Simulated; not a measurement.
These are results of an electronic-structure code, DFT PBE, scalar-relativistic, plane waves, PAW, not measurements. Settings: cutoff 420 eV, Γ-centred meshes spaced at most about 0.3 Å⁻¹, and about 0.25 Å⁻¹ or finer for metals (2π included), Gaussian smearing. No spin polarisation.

All energies are static (0 K, no zero-point motion).

Two relaxed structures of Ge5Mo:

A.

Space group P4/mmm (No. 123). a = 3.360 Å, b = 3.360 Å, c = 9.306 Å, α = 90.00°, β = 90.00°, γ = 90.00°
| atom | site | symmetry | x | y | z |
| --- | --- | --- | --- | --- | --- |
| Ge | 2h | 4mm | 0.5000 | 0.5000 | 0.3067 |
| Ge | 2g | 4mm | 0.0000 | 0.0000 | 0.1439 |
| Ge | 1b | 4/mmm | 0.0000 | 0.0000 | 0.5000 |
| Mo | 1c | 4/mmm | 0.5000 | 0.5000 | 0.0000 |

B.

Space group P-62m (No. 189). a = 5.007 Å, b = 5.007 Å, c = 4.753 Å, α = 90.00°, β = 90.00°, γ = 120.00°
```
atom  site  symmetry       x       y       z
  Ge    3f       m2m  0.0000  0.6859  0.0000
  Ge    2d      -6..  0.6667  0.3333  0.5000
  Mo    1b      -62m  0.0000  0.0000  0.5000
```

Question: Which form is favoured at zero pressure, and by what margin per atom?

Answer: A is lower, by 58 meV/atom. A has space group P4/mmm (No. 123), 17.5 Å³/atom and no gap on its mesh; B has Ge and Mo ordered on hcp sites, space group P-62m (No. 189), 17.2 Å³/atom and no gap. Counting Ge atoms around Mo (those within 1.25 times the shortest such distance or 1.15 times the sum of covalent radii, 1.27 where that leaves under three), A has Mo 10 and B has Mo 12. Even the lower one lies +0.19 eV/atom against the reference forms of the elements (uncorrected), so neither is stable at this level. In A, around Ge on a site of symmetry 4mm lie 8 Ge at 2.82–2.98 Å, 1 Mo at 2.85 Å, 4 Ge at 3.36 Å and 1 Ge at 3.60 Å; Ge on a second site of symmetry 4mm is surrounded by 5 Ge at 2.68–2.82 Å, 4 Mo at 2.73 Å and 5 Ge at 3.31–3.36 Å; Mo has 10 Ge at 2.73–2.85 Å and 4 Mo at 3.36 Å; 1 more site not described. In B, around Ge on a site of symmetry m2m lie 2 Ge at 2.72 Å, 2 Mo at 2.85 Å and 8 Ge at 2.93–2.98 Å; around Ge on a site of symmetry -6 lie 3 Mo at 2.89 Å and 9 Ge at 2.89–2.93 Å; around Mo lie 12 Ge at 2.85–2.89 Å. Both come from invented guesses.

Cells relaxed within their symmetry can be saddle points.
